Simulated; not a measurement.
## WO₃ under strain — quadrupolar parameters

The cell is a COD entry, relaxed with PBE at fixed cell and then changed (z stretched by 1 %, ions relaxed).

```
CELL_PARAMETERS angstrom
5.55800 0.00000 0.00000
0.00000 5.55800 0.00000
0.00000 0.00000 3.78245
ATOMIC_POSITIONS crystal
W 0.50000 0.00000 0.97776
W 0.00000 0.50000 0.02224
O 0.50000 0.00000 0.49778
O 0.00000 0.50000 0.50222
O 0.25000 0.75000 0.00000
O 0.75000 0.75000 0.00000
O 0.75000 0.25000 0.00000
O 0.25000 0.25000 0.00000
```

Sites (sets of like atoms) are named by element and the number of their first atom in this list.

The numbers come from a DFT calculation (PBE, plane waves and PAW, scalar-relativistic, 420 eV cutoff, Γ-centred 6×6×8 k-points, Fermi–Dirac smearing 0.02 eV).

V_zz is the principal component of the electric field gradient with the largest magnitude, η = (V_xx − V_yy)/V_zz and C_Q = eQV_zz/h. Directions are in the Cartesian axes of the cell vectors above, for the atom listed; none is given where the gradient is under 0.02 or η is above 0.95.

```
site  first atom                     first shell  V_zz (10²¹ V/m²)     η  direction of V_zz (x, y, z)
   W           1              6 O at 1.82–1.97 Å             -21.1  0.00               0.00 0.00 1.00
  O3           3  2 W at 1.82–1.97 Å, angle 180°              2.00  0.00               0.00 0.00 1.00
  O5           5       2 W at 1.97 Å, angle 180°              4.93  0.27               0.71 0.71 0.05
```

An axis of threefold or higher order runs through W and O3, so V_zz lies along it and η is zero. At O5 V_zz points along the line of its two bonds (within 6°).

Without spin–orbit coupling the gradients at and beside W can be off by some per cent, at some sites by more. With a gap of 0.5 eV on this mesh, the gradients can still move by some per cent as the k-mesh gets denser. At this changed cell the PBE pressure is -8 GPa. The database positions were far from equilibrium, so the relaxed structure may not be the compound's real one.

The run behind this (8 atoms in its input) took 27 s on one thread of Intel Xeon 6975P-C (Granite Rapids), with a peak memory of 0.58 GiB. The command was `dft run input.yaml --threads 1 --pin off --max-ram 3072MiB --backend cpu --events-out ev --progress --plain --runs-dir out`. The host was shared, so the time is rough. The program was a development build.
